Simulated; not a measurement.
The calculation used DFT PBE, scalar-relativistic, plane waves, PAW. Settings: cutoff 420 eV, Γ-centred meshes spaced at most about 0.3 Å⁻¹, and about 0.25 Å⁻¹ or finer for metals (2π included), Gaussian smearing. No spin polarisation.

Each guess is relaxed in cell and atoms at zero pressure, on a coarse mesh first where it starts far from rest and then on a converged one. The steps can't lower the symmetry of the start, but it can rise. Energies are static (0 K, no zero-point motion).

Two unrelaxed guesses for Al₃V₂N₅:

A. (collinear spin from parallel moments)

Space group P-6m2 (No. 187). a = 3.111 Å, b = 3.111 Å, c = 15.031 Å, α = 90.00°, β = 90.00°, γ = 120.00°
```tsv
atom	site	symmetry	x	y	z
Al	1e	-6m2	0.6667	0.3333	0.0000
Al	2i	3m.	0.6667	0.3333	0.4000
V	2i	3m.	0.6667	0.3333	0.2000
N	2h	3m.	0.3333	0.6667	0.1000
N	2h	3m.	0.3333	0.6667	0.3000
N	1d	-6m2	0.3333	0.6667	0.5000
```

B. (collinear spin from parallel moments)

Space group R-3m:H (No. 166). a = 3.291 Å, b = 3.291 Å, c = 40.306 Å, α = 90.00°, β = 90.00°, γ = 120.00°
```csv
atom,site,symmetry,x,y,z
Al,3a,-3m,0.0000,0.0000,0.0000
Al,6c,3m,0.3333,0.6667,0.2667
V,6c,3m,0.0000,0.0000,0.2000
N,6c,3m,0.0000,0.0000,0.3000
N,6c,3m,0.6667,0.3333,0.2333
N,3b,-3m,0.3333,0.6667,0.1667
```

Question: Where do they end, and which end is lower?

Answer: B ends lower, by 0.30 eV/atom. A: P-6m2 at 12.6 Å³/atom → P-6m2 at 8.8 Å³/atom; B: R-3m at 12.6 Å³/atom → R-3m at 8.6 Å³/atom. Counting N atoms around Al and V (those within 1.25 times the shortest such distance or 1.15 times the sum of covalent radii), the end of A and the end of B both have Al 6, V 6. End of A. Conventional cell: a = 2.802 Å, c = 12.965 Å. Al on a site of symmetry 3m is surrounded by 6 N at 2.06–2.07 Å, 1 Al at 2.58 Å and 1 V at 2.59 Å; around V lie 6 N at 2.08–2.09 Å, 2 Al at 2.59–2.60 Å and 6 V at 2.80 Å; around N on a site of symmetry -6m2 lie 6 Al at 2.07 Å; 3 more sites not described. End of B. Conventional cell: a = 2.908 Å, c = 35.285 Å. Around Al on a site of symmetry -3m lie 6 N at 2.05 Å; V has 3 N at 1.98 Å, 3 N at 2.15 Å, 3 V at 2.69 Å, 6 V at 2.91 Å and 3 Al at 3.00 Å; around N on a site of symmetry 3m lie 6 Al at 2.05 Å; 3 more sites not described.

Ends held by symmetry can be saddle points.
